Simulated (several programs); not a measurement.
# What each method gives for SiS2 (CdI2 type)

SiS2 (CdI2 type), relaxed with r2SCAN+rVV10 in the unnamed code, was computed with several methods. Space group P-3m1 (No. 164), trigonal; conventional cell a = 3.281 Å, c = 5.893 Å, 18.31 Å³ an atom. Si has 6 S at 2.31 Å; S has 3 Si at 2.31 Å. The structure was generated, not taken from experiment, and needn't be the ground state; spin polarisation is off.

```cif
data_structure
_symmetry_space_group_name_H-M 'P-3m1'
_symmetry_Int_Tables_number 164
_cell_length_a 3.2811
_cell_length_b 3.2811
_cell_length_c 5.8925
_cell_angle_alpha 90.000
_cell_angle_beta 90.000
_cell_angle_gamma 120.000
_cell_volume 54.94
loop_
_atom_site_label
_atom_site_type_symbol
_atom_site_symmetry_multiplicity
_atom_site_Wyckoff_symbol
_atom_site_fract_x
_atom_site_fract_y
_atom_site_fract_z
_atom_site_occupancy
Si1 Si 1 a 0.00000 0.00000 0.00000 1
S1 S 2 d 0.33333 0.66667 0.22289 1
```

Gaps and times are for a single point on this cell; volume and bulk modulus come from each method's own relaxation or energy curve at fixed shape, which is too stiff where a cell has free coordinates or axes. Times are rough, from shared hosts (Arm Neoverse N1; Arm Neoverse V2), and each method has its own mesh and cell size. A double dagger marks a value from a curve with shape and coordinates held. PM6 (MOPAC), PM7 (MOPAC), GFN1-xTB (tblite), GFN2-xTB (tblite) treat a cluster of cells at its zone centre, which samples few k points: where these miss a band edge, the gap comes out too large for that reason alone. Gaps from k meshes are read at a limited set of points (mesh, symmetry points, PBE's band edges), so each method's own least gap may be somewhat smaller. xTB and the PM methods were fitted mostly to molecules, and can miss a solid's gap by electronvolts. Minimal bases can be far off for gaps. Times of the plane-wave ladder aren't listed, since it ran on unlike processors and cards. Curves at held shape can't give the bulk modulus of a layered or molecular crystal, so none is listed. GLLB-SC's gap includes the derivative discontinuity. G0W0 is at finite bands, cutoff and mesh. d marks a direct gap, i an indirect one (no mark: not told apart), a dash a value that wasn't computed or didn't pass its checks.

| method | kind | gap (eV) | own volume (Å³/atom) | bulk modulus (GPa) | atoms computed | processor time |
| --- | --- | --- | --- | --- | --- | --- |
| light PBE (260 eV and a coarse mesh) | light plane-wave | 1.37 i | 18.82‡ | – | 3 | 1.2 s |
| GFN1-xTB (tblite) | tight binding | 4.79 | 18.43‡ | – | cluster | – |
| PBE | semilocal | 1.37 i | – | – | 3 | – |
| GFN2-xTB (tblite) | tight binding | 3.16 | 18.11‡ | – | cluster | – |
| PBE/SZV (CP2K) | small basis | 2.95 i | – | – | 3 | – |
| PBE/single zeta (GPAW) | small basis | 1.75 i | – | – | 3 | – |
| r2SCAN | semilocal | 1.73 i | – | – | 3 | – |
| PBE/DZVP (CP2K) | small basis | 1.40 i | 18.73‡ | – | 3 | – |
| GLLB-SC (GPAW) | model potential | 2.57 | – | – | 3 | – |
| PM7 (MOPAC) | semi-empirical | 5.40 | 18.88‡ | – | cluster | – |
| PM6 (MOPAC) | semi-empirical | 5.50 | – | – | cluster | – |
| G0W0@r2SCAN (140 eV screening cutoff) | many-body | 2.60 | – | – | 3 | – |
| G0W0@PBE (210 eV screening cutoff) | many-body | 2.44 | – | – | 3 | – |

Against r2SCAN (1.73 eV) and with closed or daggered gaps left aside, the nearest gap at the points sampled is that of PBE/single zeta (GPAW) (+0.02 eV) and the farthest that of PM6 (MOPAC) (+3.77 eV). r2SCAN is only a yardstick of convenience: semilocal gaps usually lie below measured ones, which GLLB-SC and hybrids aim to mend.
